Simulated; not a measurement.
Computed with an electronic-structure code, DFT PBE, scalar-relativistic, plane waves, PAW. Settings: cutoff 420 eV, Γ-centred meshes spaced at most about 0.3 Å⁻¹ (2π included), Gaussian smearing. No spin polarisation in the final relaxations.

Temperature and zero-point effects are left out. All come from trial cells, and lower structures may exist.

Task: Which of these relaxed structures of MgCd2O3 is the lowest in energy?
A.

Space group I4/mmm (No. 139). a = 3.285 Å, b = 3.285 Å, c = 13.847 Å, α = 90.00°, β = 90.00°, γ = 90.00°
| atom | site | symmetry | x | y | z |
| --- | --- | --- | --- | --- | --- |
| Mg | 2b | 4/mmm | 0.5000 | 0.5000 | 0.0000 |
| Cd | 4e | 4mm | 0.5000 | 0.5000 | 0.3346 |
| O | 2a | 4/mmm | 0.0000 | 0.0000 | 0.0000 |
| O | 4e | 4mm | 0.5000 | 0.5000 | 0.1562 |

B.

Space group P-3m1 (No. 164). a = 3.239 Å, b = 3.239 Å, c = 8.090 Å, α = 90.00°, β = 90.00°, γ = 120.00°
```
atom  site  symmetry       x       y       z
  Mg    1b      -3m. 0.0000  0.0000  0.5000
  Cd    2d       3m. 0.6667  0.3333  0.8232
   O    2d       3m. 0.3333  0.6667  0.6413
   O    1a      -3m. 0.0000  0.0000  0.0000
```

Result: B. It has Mg and Cd ordered on rock salt sites, space group P-3m1 (No. 164); the next, A, with Mg and Cd ordered on rock salt sites, space group I4/mmm (No. 139), lies 39 meV/atom higher. Counting O atoms around Cd and Mg (those within 1.25 times the shortest such distance or 1.15 times the sum of covalent radii), the lowest and the next both have Mg 6, Cd 6.

With atoms moved at random, P-3m1 came back. Other cells relaxed within their symmetry can be saddle points. Some candidate types were left out of the draw beforehand, so a known form may be missing.

Of two of the runs behind this (PBE cell relaxation; inputs of 6 atoms), the shorter took 38 s of wall time and the longer 1.9 min, on one thread of Intel Xeon at 2.7 GHz. Launch command: `dft run input.yaml --threads 1 --pin off --max-ram 2560MiB --backend cpu --events-out ev --progress --plain --runs-dir out`. The hosts were shared, so the times are rough. The program was a development build.
